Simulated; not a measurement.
# WC-type EuS

Computed with an electronic-structure code (plane waves, PAW, 420 eV cutoff): PBE+U (U_eff = 6 eV on Eu 4f), scalar-relativistic, collinear spin, 8×8×6 k-mesh, Gaussian smearing of 0.05 eV; PAW files: the program's generated set soft_2.

```
Eu S
1.0
     4.09084    0.00000    0.00000
    -2.04542    3.54277    0.00000
     0.00000    0.00000    3.74737
Eu S
1 1
Direct
  0.00000 0.00000 0.00000
  0.66667 0.33333 0.50000
```

This is a trial structure: such lanthanide and actinide compounds mostly take the rock-salt structure.

Magnetic state: ferromagnetic, site spin moments Eu 6.88; S -0.06 μB.

The cell is relaxed to zero pressure at this level.

Elastic constants come from the stress of slightly strained cells with relaxed atoms, in GPa, Voigt order xx, yy, zz, yz, xz, xy in the Cartesian frame of the vectors above.

```
 80  36  16   0   0   0
 36  80  16   0   0   0
 16  16 139   0   0   0
  0   0   0  17   0   0
  0   0   0   0  17   0
  0   0   0   0   0  22
```

**Question.** Is the crystal mechanically stable, and what are its polycrystalline moduli?

**Answer.** Stable against homogeneous strain: the smallest eigenvalue of the tensor is 17.3 GPa. Hill averages: K = 48 GPa, G = 24 GPa, E = 63 GPa, ν = 0.28.

The equation of state, an independent route, gives B0 = 47 GPa; its match is the Reuss value, 47 GPa, which holds for uniform pressure.

Run time: 95 s on 2 threads of Arm Neoverse V2 (shared host), peak memory 0.65 GiB.

Scalar-relativistic only: spin–orbit splittings of the heavy atoms' levels are missing. Site moments are of spin, integrated over atomic spheres.
